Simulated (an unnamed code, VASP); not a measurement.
# One calculation of Ag, two programs

INCAR

```
AGGAC = 1.0
AGGAX = 1.0
ALDAC = 0.0
ALDAX = 1.0
ALGO = Normal
EDIFF = 1E-6
EDIFFG = -0.01
ENCUT = 600
GGA = B5
IBRION = 2
ISIF = 3
ISMEAR = -1
LASPH = T
LCHARG = F
LREAL = F
LWAVE = F
NELM = 80
NSW = 80
PREC = Accurate
SIGMA = 0.1
```

The input KPOINTS:

```
k-points
0
Gamma
  10 10 10
```

File POSCAR:

```
Ag
1.0
    0.0000000000      2.8449690438      2.8449690438
    2.8449690438      0.0000000000      2.8449690438
    2.8449690438      2.8449690438      0.0000000000
Ag
2
Direct
    0.1250000000      0.1250000000      0.1250000000
    0.8750000000      0.8750000000      0.8750000000
```

Input for the unnamed code:

```yaml
crystal:
  lattice:
    - [0.0, 2.8449690438, 2.8449690438]
    - [2.8449690438, 0.0, 2.8449690438]
    - [2.8449690438, 2.8449690438, 0.0]
  atoms:
    - { symbol: Ag, position: [0.125, 0.125, 0.125] }
    - { symbol: Ag, position: [0.875, 0.875, 0.875] }
hamiltonian:
  xc: blyp
  pseudopotentials:
    kind: paw
    paw:
      Ag: "pseudopotentials/Ag.paw"
basis:
  ecutwfc: 420
  fft_grid_basis: typed
kpoints:
  mp_grid: { grid: [10, 10, 10], shift: [0, 0, 0] }
magnetization:
  spin_polarized: false
scf:
  occupations: { method: fermi_dirac, width: 0.1 }
relax:
  max_steps: 60
  f_tol: 0.01
  cell: {}
output:
  write_density: true
  write_potential: true
  elf: true
  volumetric_format: npy
```

The cell was built by a generator and needn't be a form met in nature.

Alike in both runs: task relaxation of cell and atoms; functional BLYP; k mesh 10 × 10 × 10; occupations fermi-dirac, width 0.1 eV; no spin polarisation.

```csv
,VASP,unnamed code
version,VASP 6.6.1,unnamed code
potentials or method,"VASP PAW PBE potentials, release 64 (Ag)","plane waves (420 eV) with PAW, scalar-relativistic"
plane-wave cutoff (eV),600,420
valence electrons in the cell,22,38
```

|  | VASP | unnamed code | unnamed code less VASP |
| --- | --- | --- | --- |
| relaxed volume (Å³/atom) | 32.49 | 32.40 | -0.093 |
| relaxed cell length with the largest relative difference (Å) | 4.513 | 4.508 | -0.0043 |
| energy change over the relaxation (meV/atom) | -437 | -434 | +2.4 |

The two sets of potentials don't hold the same shells in valence.

Caveats: the volume moved by over 15 % (VASP); the PAW data sets were made with another functional, which shifts forces and pressure a little (VASP).

Time and hardware:

- unnamed code: 10 s of wall time on 2 threads of an Arm Neoverse V2, started by `dft run input.yaml --threads 2 --pin off --max-ram 5120MiB --backend cpu --events-out ev --progress --plain --runs-dir out`.

Each time is that of a single run on a shared host, so it is rough. The unnamed code's time covers its whole relaxation, of 9 steps. The unnamed code was a development build.
